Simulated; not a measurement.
## Thermal properties of CoSi2Ni from its phonons

All numbers below come from DFT PBE, scalar-relativistic, plane waves, PAW. Cutoff 420 eV, 12×8×8 k-points (Γ-centred), Fermi-Dirac smearing of 0.15 eV. No spin polarisation. Phonons by linear response, acoustic sum rule imposed.

The cell, relaxed at this level:
```cif
data_structure
_symmetry_space_group_name_H-M 'Pmc2_1'
_symmetry_Int_Tables_number 26
_cell_length_a 3.1360
_cell_length_b 5.8223
_cell_length_c 5.2495
_cell_angle_alpha 90.000
_cell_angle_beta 90.000
_cell_angle_gamma 90.000
_cell_volume 95.85
loop_
_atom_site_label
_atom_site_type_symbol
_atom_site_symmetry_multiplicity
_atom_site_Wyckoff_symbol
_atom_site_fract_x
_atom_site_fract_y
_atom_site_fract_z
_atom_site_occupancy
Co1 Co 2 b 0.50000 0.94331 0.99370 1
Si1 Si 2 a 0.00000 0.82754 0.68493 1
Si2 Si 2 b 0.50000 0.31391 0.81753 1
Ni1 Ni 2 a 0.00000 0.44341 0.50384 1
```

It was reached by relaxing an invented guess, and it needn't be the stable form of this composition. In a metal, frequencies and elastic constants depend on the k mesh and the smearing, soft modes and shear constants most. The q mesh is coarse, so values between its points are rough.

Force constants from linear response on a 2×1×1 q mesh, interpolated to a fine mesh.

Phonon density of states, in bins of 10 cm⁻¹:
(bin centre (cm⁻¹), share of modes (%)): (5, 0.0), (15, 0.0), (25, 0.0), (35, 0.1), (45, 0.1), (55, 0.2), (65, 0.3), (75, 1.0), (85, 2.1), (95, 1.6), (105, 1.9), (115, 2.4), (125, 2.1), (135, 2.0), (145, 2.1), (155, 1.5), (165, 2.6), (175, 2.7), (185, 3.4), (195, 2.7), (205, 4.8), (215, 4.0), (225, 2.8), (235, 3.8), (245, 3.3), (255, 2.2), (265, 0.6), (275, 3.0), (285, 4.2), (295, 2.1), (305, 4.5), (315, 1.9), (325, 1.8), (335, 2.2), (345, 3.6), (355, 3.4), (365, 2.5), (375, 2.9), (385, 4.6), (395, 6.6), (405, 3.0), (415, 1.8), (425, 1.3), (435, 0.1)

(1) How much zero-point energy does an atom carry?

(2) How large are the vibrational entropy and heat capacity at 300 K?

(3) Tabulate them against temperature.

Answers

(1) 48.9 meV.

(2) S = 2.78 k_B and C_V = 2.60 k_B per atom, 87 % of the Dulong–Petit value.

(3)
```
T (K)  F_vib (meV/atom)  S (k_B/atom)  C_V (k_B/atom)
  100              47.3          0.61            1.17
  200              36.8          1.80            2.21
  300              16.9          2.78            2.60
  400             -10.5          3.56            2.76
  500             -44.0          4.18            2.84
  600             -82.3          4.70            2.89
  700            -124.8          5.15            2.92
  800            -170.9          5.54            2.94
  900            -220.2          5.89            2.95
 1000            -272.3          6.20            2.96
```

Time and hardware: the PBE phonon run behind this took 5.4 min (wall time) on 4 threads of AMD EPYC 9B45 (Zen 5), with a peak memory of 3.4 GiB. The command was `dft run input.yaml --threads 4 --pin off --max-ram 8192MiB --backend cpu --events-out ev --progress --plain --runs-dir out`. The host was shared, so the time is rough. The program was a development build.
